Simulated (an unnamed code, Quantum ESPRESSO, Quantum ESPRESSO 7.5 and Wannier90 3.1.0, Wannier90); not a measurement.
## Ballistic channels from Wannier functions: straight Nb chain, spacing 2.35 Å

How many channels does the wire offer, and does a small Wannier basis get them right? The wire: straight Nb chain, spacing 2.35 Å.

Method: plane-wave DFT, PBE, PseudoDojo norm-conserving pseudopotentials (cross-check by the unnamed code with PAW datasets), in Quantum ESPRESSO 7.5 and Wannier90 3.1.0.

**1. The structure**

The cell holds 1 atom: 1 Nb. Cell: a = 8.000 Å, b = 8.000 Å, c = 2.350 Å, α = 90.0°, β = 90.0°, γ = 90.0°. Vacuum lies along a and b. The structure's axis is c.

**2. Self-consistent run**

Input file scf.in:

```
&control
  prefix = 'scf'
  outdir = './out'
  pseudo_dir = './pseudo'
  calculation = 'scf'
  tprnfor = .true.
/
&system
  ibrav = 0
  nat = 1
  ntyp = 1
  ecutwfc = 74
  ecutrho = 296
  occupations = 'smearing'
  smearing = 'mv'
  degauss = 0.005
/
&electrons
  conv_thr = 1e-07
  mixing_beta = 0.4
  electron_maxstep = 120
  mixing_mode = 'local-TF'
/
ATOMIC_SPECIES
  Nb  92.9064  Nb.dojo-sr-pbe-0.4.1-standard.upf
CELL_PARAMETERS angstrom
  8.00000000000000 0.00000000000000 0.00000000000000
  0.00000000000000 8.00000000000000 0.00000000000000
  0.00000000000000 0.00000000000000 2.35000000000000
ATOMIC_POSITIONS crystal
  Nb  0.000000000000 0.000000000000 0.000000000000
K_POINTS automatic
  1 1 32 0 0 0
```

The run is started by

```bash
$ OMP_NUM_THREADS=1 mpirun -n 4 pw.x -nk 2 -in scf.in > scf.out
```

The log of the run:

```text
Program PWSCF v.7.5 starts
[citation notice left out]

     Parallel version (MPI & OpenMP), running on       4 processor cores
     Number of MPI processes:                 4
     Threads/MPI process:                     1

     MPI processes distributed on     1 nodes
[...]
Current dimensions of program PWSCF are:
     Max number of different atomic species (ntypx) = 10
     Max number of k-points (npk) =  40000
     Max angular momentum in pseudopotentials (lmaxx) =  4
     Message from routine setup:
     using ibrav=0 with symmetry is DISCOURAGED, use correct ibrav instead

     K-points division:     npool     =       2
     R & G space division:  proc/nbgrp/npool/nimage =       2
     Subspace diagonalization in iterative solution of the eigenvalue problem:
     a serial algorithm will be used

     Parallelization info
     --------------------
     sticks:   dense  smooth     PW     G-vecs:    dense   smooth      PW
     Min        2692    2692    790                43644    43644    6940
     Max        2693    2693    791                43645    43645    6941
     Sum        5385    5385   1581                87289    87289   13881

     Using Slab Decomposition

     bravais-lattice index     =            0
     lattice parameter (alat)  =      15.1178  a.u.
     unit-cell volume          =    1014.9495 (a.u.)^3
     number of atoms/cell      =            1
     number of atomic types    =            1
     number of electrons       =        13.00
     number of Kohn-Sham states=           11
     kinetic-energy cutoff     =      74.0000  Ry
     charge density cutoff     =     296.0000  Ry
     scf convergence threshold =      1.0E-07
     mixing beta               =       0.4000
     number of iterations used =            8  local-TF  mixing
     Exchange-correlation= PBE
                           (   1   4   3   4   0   0   0)

     celldm(1)=  15.117809  celldm(2)=   0.000000  celldm(3)=   0.000000
     celldm(4)=   0.000000  celldm(5)=   0.000000  celldm(6)=   0.000000

     crystal axes: (cart. coord. in units of alat)
               a(1) = (   1.000000   0.000000   0.000000 )
               a(2) = (   0.000000   1.000000   0.000000 )
               a(3) = (   0.000000   0.000000   0.293750 )

     reciprocal axes: (cart. coord. in units 2 pi/alat)
               b(1) = (  1.000000  0.000000  0.000000 )
               b(2) = (  0.000000  1.000000  0.000000 )
               b(3) = (  0.000000  0.000000  3.404255 )

     PseudoPot. # 1 for Nb read from file:
     ./pseudo/Nb.dojo-sr-pbe-0.4.1-standard.upf
     Pseudo is Norm-conserving + core correction, Zval = 13.0
     Generated using ONCVPSP code by D. R. Hamann
     Using radial grid of 1680 points,  6 beta functions with:
                l(1) =   0
                l(2) =   0
                l(3) =   1
                l(4) =   1
                l(5) =   2
                l(6) =   2

     atomic species   valence    mass     pseudopotential
     Nb               13.00    92.90640     Nb( 1.00)

     16 Sym. Ops., with inversion, found

   Cartesian axes

     site n.     atom                  positions (alat units)
         1        Nb     tau(   1) = (   0.0000000   0.0000000   0.0000000  )

     number of k points=    17  Marzari-Vanderbilt smearing, width (Ry)=  0.0050
                       cart. coord. in units 2pi/alat
        k(    1) = (   0.0000000   0.0000000   0.0000000), wk =   0.0625000
        k(    2) = (   0.0000000   0.0000000   0.1063830), wk =   0.1250000
        k(    3) = (   0.0000000   0.0000000   0.2127660), wk =   0.1250000
        k(    4) = (   0.0000000   0.0000000   0.3191489), wk =   0.1250000
        k(    5) = (   0.0000000   0.0000000   0.4255319), wk =   0.1250000
        k(    6) = (   0.0000000   0.0000000   0.5319149), wk =   0.1250000
        k(    7) = (   0.0000000   0.0000000   0.6382979), wk =   0.1250000
        k(    8) = (   0.0000000   0.0000000   0.7446809), wk =   0.1250000
        k(    9) = (   0.0000000   0.0000000   0.8510638), wk =   0.1250000
        k(   10) = (   0.0000000   0.0000000   0.9574468), wk =   0.1250000
[...]
k(   17) = (   0.0000000   0.0000000  -1.7021277), wk =   0.0625000

     Dense  grid:    87289 G-vectors     FFT dimensions: (  90,  90,  25)

     Estimated max dynamical RAM per process >      56.20 MB

     Estimated total dynamical RAM >     203.48 MB

     Initial potential from superposition of free atoms

     starting charge      12.9977, renormalised to      13.0000

     negative rho (up, down):  8.798E-07 0.000E+00
     Starting wfcs are   10 randomized atomic wfcs +    1 random wfcs

     total cpu time spent up to now is        0.5 secs

     per-process dynamical memory:    32.5 Mb

     Self-consistent Calculation

     iteration #  1     ecut=    74.00 Ry     beta= 0.40
     Davidson diagonalization with overlap
     ethr =  1.00E-02,  avg # of iterations =  6.1

     Threshold (ethr) on eigenvalues was too large:
     Diagonalizing with lowered threshold

     Davidson diagonalization with overlap
     ethr =  7.62E-04,  avg # of iterations =  1.4

     total cpu time spent up to now is        1.7 secs

     total energy              =    -124.25957476 Ry
     estimated scf accuracy    <       0.10155651 Ry

     iteration #  2     ecut=    74.00 Ry     beta= 0.40
[...]
total energy              =    -124.24743738 Ry
     estimated scf accuracy    <       0.03668890 Ry

     iteration #  3     ecut=    74.00 Ry     beta= 0.40
[...]
total energy              =    -124.24800432 Ry
     estimated scf accuracy    <       0.00520911 Ry

     iteration #  4     ecut=    74.00 Ry     beta= 0.40
[...]
total energy              =    -124.24830498 Ry
     estimated scf accuracy    <       0.00116998 Ry

     iteration #  5     ecut=    74.00 Ry     beta= 0.40
[...]
total energy              =    -124.24823425 Ry
     estimated scf accuracy    <       0.00189749 Ry

     iteration #  6     ecut=    74.00 Ry     beta= 0.40
[...]
total energy              =    -124.24824072 Ry
     estimated scf accuracy    <       0.00049734 Ry

     iteration #  7     ecut=    74.00 Ry     beta= 0.40
[...]
total energy              =    -124.24822725 Ry
     estimated scf accuracy    <       0.00010139 Ry

     iteration #  8     ecut=    74.00 Ry     beta= 0.40
[...]
total energy              =    -124.24826146 Ry
     estimated scf accuracy    <       0.00009831 Ry

     iteration #  9     ecut=    74.00 Ry     beta= 0.40
[...]
total energy              =    -124.24825664 Ry
     estimated scf accuracy    <       0.00001934 Ry

     iteration # 10     ecut=    74.00 Ry     beta= 0.40
[...]
total energy              =    -124.24826108 Ry
     estimated scf accuracy    <       0.00000973 Ry

     iteration # 11     ecut=    74.00 Ry     beta= 0.40
[...]
total energy              =    -124.24826286 Ry
     estimated scf accuracy    <       0.00000015 Ry

     iteration # 12     ecut=    74.00 Ry     beta= 0.40
[...]
End of self-consistent calculation

          k = 0.0000 0.0000 0.0000 ( 10869 PWs)   bands (ev):

   -56.4491 -32.5449 -32.5449 -30.0902  -4.4549  -2.7783  -1.7484  -1.7208
     0.5357   0.5357   2.4629

          k = 0.0000 0.0000 0.1064 ( 10869 PWs)   bands (ev):

   -56.4424 -32.5397 -32.5397 -30.1363  -4.3604  -2.7542  -1.7312  -1.7038
     0.5243   0.5243   2.4890

          k = 0.0000 0.0000 0.2128 ( 10885 PWs)   bands (ev):

   -56.4225 -32.5243 -32.5243 -30.2720  -4.0807  -2.6818  -1.6799  -1.6531
     0.4812   0.4812   2.5674

          k = 0.0000 0.0000 0.3191 ( 10912 PWs)   bands (ev):

   -56.3902 -32.4991 -32.4991 -30.4884  -3.6260  -2.5614  -1.5954  -1.5696
     0.3799   0.3800   2.6980

          k = 0.0000 0.0000 0.4255 ( 10868 PWs)   bands (ev):

   -56.3463 -32.4649 -32.4649 -30.7727  -3.0128  -2.3932  -1.4791  -1.4546
     0.1840   0.1840   2.8808

          k = 0.0000 0.0000 0.5319 ( 10888 PWs)   bands (ev):

   -56.2922 -32.4230 -32.4230 -31.1091  -2.2682  -2.1715  -1.3331  -1.3103
    -0.1295  -0.1295   3.1279

[...]
the Fermi energy is    -1.3713 ev

!    total energy              =    -124.24826289 Ry
     estimated scf accuracy    <          4.0E-09 Ry
     smearing contrib. (-TS)   =       0.00009095 Ry
     internal energy E=F+TS    =    -124.24835384 Ry

     The total energy is F=E-TS. E is the sum of the following terms:
     one-electron contribution =    -162.03221868 Ry
     hartree contribution      =      79.07579173 Ry
     xc contribution           =     -25.96017222 Ry
     ewald contribution        =     -15.33175466 Ry

     convergence has been achieved in  12 iterations

     Forces acting on atoms (cartesian axes, Ry/au):

     atom    1 type  1   force =     0.00000000    0.00000000    0.00000000

     Total force =     0.000000     Total SCF correction =     0.000000

[...]
=------------------------------------------------------------------------------=
   JOB DONE.
=------------------------------------------------------------------------------=
```

Run time: 8.2 s. Hardware: 4 MPI ranks of Intel Xeon 6975P-C (Granite Rapids), shared host; peak memory 0.36 GiB; 32 s of CPU time.

Numbers from this step:

* free energy: -1690.4837 eV
* Fermi energy: -1.371 eV

The program's own clock; routines nest. Time by routine:

| routine | wall time (s) | calls |
| --- | --- | --- |
| PWSCF | 7.45 | 1 |
| electrons | 6.85 | 1 |
| c_bands | 4.36 | 13 |
| cegterg | 3.91 | 117 |
| h_psi | 3.58 | 432 |
| fftw | 3.56 | 7333 |
| vloc_psi | 3.37 | 432 |
| mix_rho | 1.23 | 13 |
| sum_band | 0.89 | 13 |
| ffts | 0.52 | 728 |
| init_run | 0.51 | 1 |
| fft | 0.33 | 141 |
| v_of_rho | 0.32 | 13 |
| hinit0 | 0.25 | 1 |

The run needed 12 iterations to bring the estimated error under 1e-07 Ry.

**3. Full uniform mesh without symmetry**

Wannier90 needs the states on a whole uniform mesh, listed point by point, without symmetry.

Input file nscf.in:

```
&control
  prefix = 'nscf'
  outdir = './out'
  pseudo_dir = './pseudo'
  calculation = 'nscf'
/
&system
  ibrav = 0
  nat = 1
  ntyp = 1
  ecutwfc = 74
  ecutrho = 296
  occupations = 'smearing'
  smearing = 'mv'
  degauss = 0.005
  nosym = .true.
  noinv = .true.
  nbnd = 35
/
&electrons
  conv_thr = 1e-08
  mixing_beta = 0.4
  electron_maxstep = 120
  mixing_mode = 'local-TF'
  diago_full_acc = .true.
/
ATOMIC_SPECIES
  Nb  92.9064  Nb.dojo-sr-pbe-0.4.1-standard.upf
CELL_PARAMETERS angstrom
  8.00000000000000 0.00000000000000 0.00000000000000
  0.00000000000000 8.00000000000000 0.00000000000000
  0.00000000000000 0.00000000000000 2.35000000000000
ATOMIC_POSITIONS crystal
  Nb  0.000000000000 0.000000000000 0.000000000000
K_POINTS crystal
16
  0.0000000000 0.0000000000 0.0000000000 0.0625
  0.0000000000 0.0000000000 0.0625000000 0.0625
  0.0000000000 0.0000000000 0.1250000000 0.0625
  0.0000000000 0.0000000000 0.1875000000 0.0625
  0.0000000000 0.0000000000 0.2500000000 0.0625
  0.0000000000 0.0000000000 0.3125000000 0.0625
  0.0000000000 0.0000000000 0.3750000000 0.0625
  0.0000000000 0.0000000000 0.4375000000 0.0625
  0.0000000000 0.0000000000 0.5000000000 0.0625
  0.0000000000 0.0000000000 0.5625000000 0.0625
  0.0000000000 0.0000000000 0.6250000000 0.0625
  0.0000000000 0.0000000000 0.6875000000 0.0625
  0.0000000000 0.0000000000 0.7500000000 0.0625
  0.0000000000 0.0000000000 0.8125000000 0.0625
  0.0000000000 0.0000000000 0.8750000000 0.0625
  0.0000000000 0.0000000000 0.9375000000 0.0625
```

The run is started by

```bash
$ cp -r out/scf.save out/nscf.save
$ cp out/scf.xml out/nscf.xml
$ OMP_NUM_THREADS=1 mpirun -n 4 pw.x -nk 1 -in nscf.in > nscf.out
```

The log of the run:

```text
[banner, memory and clock lines left out]
Program PWSCF v.7.5 starts
[citation notice left out]

[...]
bravais-lattice index     =            0
     lattice parameter (alat)  =      15.1178  a.u.
     unit-cell volume          =    1014.9495 (a.u.)^3
     number of atoms/cell      =            1
     number of atomic types    =            1
     number of electrons       =        13.00
     number of Kohn-Sham states=           35
     kinetic-energy cutoff     =      74.0000  Ry
     charge density cutoff     =     296.0000  Ry
     Exchange-correlation= PBE
                           (   1   4   3   4   0   0   0)

[...]
PseudoPot. # 1 for Nb read from file:
     ./pseudo/Nb.dojo-sr-pbe-0.4.1-standard.upf
     Pseudo is Norm-conserving + core correction, Zval = 13.0
     Generated using ONCVPSP code by D. R. Hamann
     Using radial grid of 1680 points,  6 beta functions with:
                l(1) =   0
                l(2) =   0
                l(3) =   1
                l(4) =   1
                l(5) =   2
                l(6) =   2

     atomic species   valence    mass     pseudopotential
     Nb               13.00    92.90640     Nb( 1.00)

     No symmetry found

[...]
number of k points=    16  Marzari-Vanderbilt smearing, width (Ry)=  0.0050
[...]
Dense  grid:    87289 G-vectors     FFT dimensions: (  90,  90,  25)

     The potential is recalculated from file :
     ./out/nscf.save/charge-density

     Starting wfcs are   10 randomized atomic wfcs +   25 random wfcs

     Band Structure Calculation
     Davidson diagonalization with overlap

     ethr =  7.69E-11,  avg # of iterations = 35.8

     End of band structure calculation

          k = 0.0000 0.0000 0.0000 ( 10869 PWs)   bands (ev):

   -56.4500 -32.5458 -32.5458 -30.0913  -4.4558  -2.7787  -1.7488  -1.7213
     0.5355   0.5355   2.4630   3.4333   4.1882   4.1882   4.8876   4.8876
     5.4412   5.6645   8.3931   8.3931  10.1246  10.2939  10.8048  10.8048
    11.8458  12.2948  12.2948  12.6389  12.9248  13.1225  17.5482  17.5482
    18.0607  18.0607  18.8120

          k = 0.0000 0.0000 0.2128 ( 10885 PWs)   bands (ev):

   -56.4235 -32.5251 -32.5251 -30.2731  -4.0816  -2.6822  -1.6804  -1.6536
     0.4808   0.4808   2.5674   3.5307   3.7841   3.7841   5.1014   5.1014
     5.5312   5.7696   8.6205   8.6205  10.2277  10.3708  10.9819  10.9819
    11.9522  12.4265  12.4265  12.7094  13.0191  13.2215  17.7477  17.7477
    18.3141  18.3141  18.9176

[...]
the Fermi energy is    -1.4248 ev
     (compare with:    -1.3713 eV, computed in scf)

[...]
```

The job ended after 12 s (4 MPI ranks; peak memory 0.24 GiB).

Numbers from this step:

- Fermi energy: -1.425 eV

The program's own clock; routines nest. Time by routine:

```
     routine  wall time (s)  calls
       PWSCF             11      1
   electrons          10.59      1
     c_bands          10.59      1
     cegterg          10.09     34
       h_psi           7.59    623
    vloc_psi           7.25    623
        fftw           6.58  23572
     cdiaghg           0.53    589
    init_run           0.31      1
      hinit0           0.26      1
         fft           0.25     11
h_psi:calbec           0.18    623
      calbec           0.18    623
       g_psi           0.11    573
```

**4. Neighbour list from wannier90 -pp, with dis_win_max − E_F = 9.0**

A first try, with customary settings: the .win file sets projections and windows, and states in the frozen window are kept exactly.

Input file wan_try.win:

```
num_wann = 9
num_bands = 35
num_iter = 200
num_print_cycles = 20
conv_tol = 1e-8
conv_window = 5
guiding_centres = true
dis_num_iter = 1500
dis_conv_tol = 1e-8
dis_win_min = -12.3713
dis_win_max = 7.6287
dis_froz_max = 0.1287
search_shells = 120
fermi_energy = -1.3713

transport = true
transport_mode = bulk
one_dim_axis = z
dist_cutoff = 18.7
dist_cutoff_mode = one_dim
tran_win_min = -4.0
tran_win_max = 2.0
tran_energy_step = 0.02

bands_plot = true
bands_num_points = 96
begin kpoint_path
G 0.0 0.0 0.0 Z 0.0 0.0 0.5
end kpoint_path

begin projections
Nb:s;p;d
end projections

begin unit_cell_cart
ang
  8.0000000000 0.0000000000 0.0000000000
  0.0000000000 8.0000000000 0.0000000000
  0.0000000000 0.0000000000 2.3500000000
end unit_cell_cart

begin atoms_frac
  Nb 0.0000000000 0.0000000000 0.0000000000
end atoms_frac

mp_grid = 1 1 16
begin kpoints
  0.0 0.0 0.0000000000
  0.0 0.0 0.0625000000
  0.0 0.0 0.1250000000
  0.0 0.0 0.1875000000
  0.0 0.0 0.2500000000
  0.0 0.0 0.3125000000
  0.0 0.0 0.3750000000
  0.0 0.0 0.4375000000
  0.0 0.0 0.5000000000
  0.0 0.0 0.5625000000
  0.0 0.0 0.6250000000
  0.0 0.0 0.6875000000
  0.0 0.0 0.7500000000
  0.0 0.0 0.8125000000
  0.0 0.0 0.8750000000
  0.0 0.0 0.9375000000
end kpoints
```

The run is started by

```bash
$ OMP_NUM_THREADS=1 wannier90.x -pp wan_try > wan_try.pp.log
```

**5. Overlaps and projections**

The follow-up step for that run.

Input file wan_try.p2w.in:

```
&inputpp
  prefix = 'nscf'
  outdir = './out'
  seedname = 'wan_try'
  write_mmn = .true.
  write_amn = .true.
  write_unk = .false.
/
```

The run is started by

```bash
$ OMP_NUM_THREADS=1 mpirun -n 4 pw2wannier90.x -in wan_try.p2w.in > wan_try.p2w.out
```

It took 4.4 s on 4 MPI ranks; peak memory 0.23 GiB; 17 s of CPU time.

[end of part 1 of 6]

[Logs are printed without paths, hosts, clocks, repeated set-up lines and the standing remarks that a program may print on its own settings, such as how far it seeks lower states.]

[Hosts, paths, dates, database ids (printed as entryN), source tags and the programs' standing remarks are cut or masked in the printed files.]

[Maps of the electrostatic potential energy from the unnamed code leave out the sawtooth potential of an applied field or a dipole correction, so their vacuum need not be flat; planar profiles and work functions include it.]
